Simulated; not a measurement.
# Co2Si3Ru: stable or not

The cell was found from a structure generator's guess, not taken from experiment.

These are results of DFT PBE, scalar-relativistic, plane waves, PAW, not measurements. Cutoff 420 eV, Γ-centred 14×14×6 mesh (6-atom cell), Gaussian smearing of 0.10 eV, no spin polarisation.

```
Co Si Ru
1.0
     2.88877    0.00000    0.00000
     0.00000    2.88877    0.00000
     0.00000    0.00000    8.20592
Co Si Ru
2 3 1
Cartesian
  0.0000 0.0000 6.8995
  0.0000 0.0000 1.3064
  1.4444 1.4444 0.0000
  1.4444 1.4444 2.6193
  1.4444 1.4444 5.5867
  0.0000 0.0000 4.1030
```

Energies over the elements count from the elements' standard structures at the same level, with no fitted energy shifts.

Task: These tests were run: energy against the elements; phonons at Γ. What do they show?

Result:

```tsv
test	result
energy against the elements	−0.46 eV/atom
phonons at Γ	lowest optical mode 107 cm⁻¹
```

It fails none of these tests. Whether a mixture of other phases lies lower isn't tested here. Phonons away from Γ weren't computed.

Trial moments died out on the coarse mesh, so the last step has no spin; another magnetic start might hold. The run for the phonons used a 14×14×6 k mesh and Fermi–Dirac smearing of 0.15 eV.

Wall times, where recorded: PBE single point (6 atoms), 12 s; PBE cell relaxation (2 runs, 6 atoms), 89 s to 1.7 min each; PBE phonon run, 28 min. They ran on one thread of Arm Neoverse V2. This isn't a like-for-like benchmark. The hosts were shared, and the program was a development build.
